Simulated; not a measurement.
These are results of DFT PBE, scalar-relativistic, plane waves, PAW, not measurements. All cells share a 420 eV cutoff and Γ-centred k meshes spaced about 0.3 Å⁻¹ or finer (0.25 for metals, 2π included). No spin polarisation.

Relaxed forms of K3HF4:

Cell 1.

```
K H F
1.0
     3.40967    0.00000    0.00000
     0.00000    3.60349    0.00000
    -0.10578    0.00000   11.50258
K H F
3 1 4
Cartesian
  3.3228 1.8017 8.0329
  -0.0121 1.8017 3.0786
  -0.0972 0.0000 11.2674
  1.6410 0.0000 5.7646
  1.7104 0.0000 1.8048
  1.6619 0.0000 4.7050
  1.6128 1.8017 10.0786
  1.6182 0.0000 7.0298
```

Cell 2.

```
K H F
1.0
     3.71379    0.00000    0.00000
     0.00000    3.82804    0.00000
    -0.05431    0.00000   10.54363
K H F
3 1 4
Direct
  0.18598 0.50000 0.13031
  0.68399 0.00000 0.44144
  0.69234 0.00000 0.82168
  0.19013 0.50000 0.72006
  0.19212 0.50000 0.81214
  0.18124 0.50000 0.36701
  0.68396 0.00000 0.06160
  0.19024 0.00000 0.64575
```

Cell 3.

```
K H F
1.0
     3.44962    0.00000    0.00000
     0.00000    3.59341    0.00000
     0.00000    0.00000   11.51675
K H F
3 1 4
Direct
  0.00000 0.00000 0.70589
  0.00000 0.00000 0.29411
  0.00000 0.50000 0.00000
  0.50000 0.50000 0.50000
  0.50000 0.00000 0.13392
  0.50000 0.50000 0.40028
  0.50000 0.00000 0.86608
  0.50000 0.50000 0.59972
```

Cell 4.

```
K H F
1.0
     4.42425   -4.96838    0.00000
     4.42425    4.96838    0.00000
     0.00000    0.00000    4.11728
K H F
3 1 4
Direct
  0.00000 0.50000 0.00000
  0.50000 0.50000 0.50000
  0.50000 0.00000 0.00000
  0.00000 0.00000 0.50000
  0.34648 0.65352 0.00000
  0.86825 0.86825 0.50000
  0.65352 0.34648 0.00000
  0.13175 0.13175 0.50000
```

Problem. Order them by Kohn–Sham gap, widest first, and say which is lowest in energy.

Solution. Gaps on the mesh: 5.40 eV for cell 1, 4.90 eV for cell 3, 4.73 eV for cell 4, 4.24 eV for cell 2. Lowest in energy is cell 1; cell 3 lies 18 meV/atom higher, cell 4 lies 91 meV/atom higher and cell 2 lies 118 meV/atom higher. The lowest form also has the widest gap. Counting F or H atoms around K (for each partner element, those within 1.25 times its shortest distance or 1.15 times the sum of covalent radii, where it is the nearest in units of that sum or under 1.3; a plus sign parts groups by distance over the sum of covalent radii; a slash parts the counts of unlike sites): cell 1 (Pm, 17.7 Å³/atom) has K 6/8; cell 2 (Pm, 18.7 Å³/atom) has K 5/6/7+4; cell 3 (Pmmm, 17.8 Å³/atom) has K 6/8; cell 4 (Cmmm, 22.6 Å³/atom) has K 2/4.

Gaps are read on each cell's k mesh and can be smaller between its points; Kohn–Sham gaps at this level usually fall short of measured ones. With hydrogen, zero-point motion can shift such differences by 10 meV/atom or more. With atoms moved at random, cell 4 went lower on a coarse mesh, which no converged run confirmed. With atoms moved at random, cell 3 (by 18 meV/atom) fell into a lower structure and cell 1 came back. Cell 2 had no clear such test and can be a saddle point. Some types were kept out of the candidates beforehand, so the set may lack a known form.

Wall time of the runs, where recorded: PBE cell relaxation (4 runs, 8 atoms), 68 s to 2.4 min each on one thread; PBE phonon run (2 runs), 8.8 to 13 min each on 3 threads. They ran on Intel Xeon Platinum 8259CL (Skylake/Cascade Lake). Launch command of the longest: `dft run input.yaml --threads 3 --pin off --max-ram 7680MiB --backend cpu --events-out ev --progress --plain --runs-dir out`. This isn't a like-for-like benchmark. The hosts were shared with other jobs. The program was a development build.
